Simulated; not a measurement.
**Is this NbPdSe4 structure stable?**

The structure comes from a generated guess, relaxed at this level; another structure or a mixture of phases may lie lower.

All numbers below come from an electronic-structure code, DFT PBE, scalar-relativistic, plane waves, PAW. Cutoff 420 eV, Γ-centred 12×12×4 mesh (6-atom cell), Gaussian smearing of 0.10 eV, no spin polarisation.

```yaml
crystal:
  lattice:
    - [3.60735, 0.00000, 0.00000]
    - [-1.80368, 3.12406, 0.00000]
    - [0.00000, 0.00000, 13.23476]
  atoms:
    - { symbol: Nb, position: [0.00000, 0.00000, 0.50000] }
    - { symbol: Pd, position: [0.00000, 0.00000, 0.00000] }
    - { symbol: Se, position: [0.33333, 0.66667, 0.89518] }
    - { symbol: Se, position: [0.33333, 0.66667, 0.37786] }
    - { symbol: Se, position: [0.66667, 0.33333, 0.62214] }
    - { symbol: Se, position: [0.66667, 0.33333, 0.10482] }
```

Formation energies are uncorrected and refer to the elements' standard structures at the same level.

Task: These tests were run: energy against the elements; phonons on a 2×2×1 q mesh; elastic tensor. What do they show?

Result:

```
                       test                         result
energy against the elements                  −0.53 eV/atom
  phonons on a 2×2×1 q mesh  no imaginary mode on the mesh
             elastic tensor         least eigenvalue 1 GPa
```

It fails none of these tests outright. Whether a mixture of other phases lies lower isn't tested here. Undecided within the accuracy: elastic tensor.

No dispersion correction is applied, so the spacing and binding between layers, chains or molecules are poorly described. An odd number of electrons in the primitive cell allows no gap without spin; a larger cell or a magnetic state could open one. The reference form of Se is held partly by dispersion forces, which this level lacks. The run for the phonons used a 12×12×4 k mesh and Fermi–Dirac smearing of 0.15 eV. The run for the elastic tensor used a 12×12×4 k mesh and Fermi–Dirac smearing of 0.15 eV.

Wall times, where recorded: PBE single point (3 runs, 6 atoms), 1.6 to 6.9 s each; PBE cell relaxation (6 atoms), 14 s; PBE phonon run, 9.7 min; PBE elastic-constant run (6 atoms), 11 min. They ran on 4 threads of Intel Xeon Platinum 8488C (Sapphire Rapids). Launch command: `dft run input.yaml --threads 4 --pin off --max-ram 8192MiB --backend cpu --events-out ev --progress --plain --runs-dir out`. The times give a sense of scale, and aren't a controlled comparison. The hosts were shared, so the times are rough. The program was a development build.
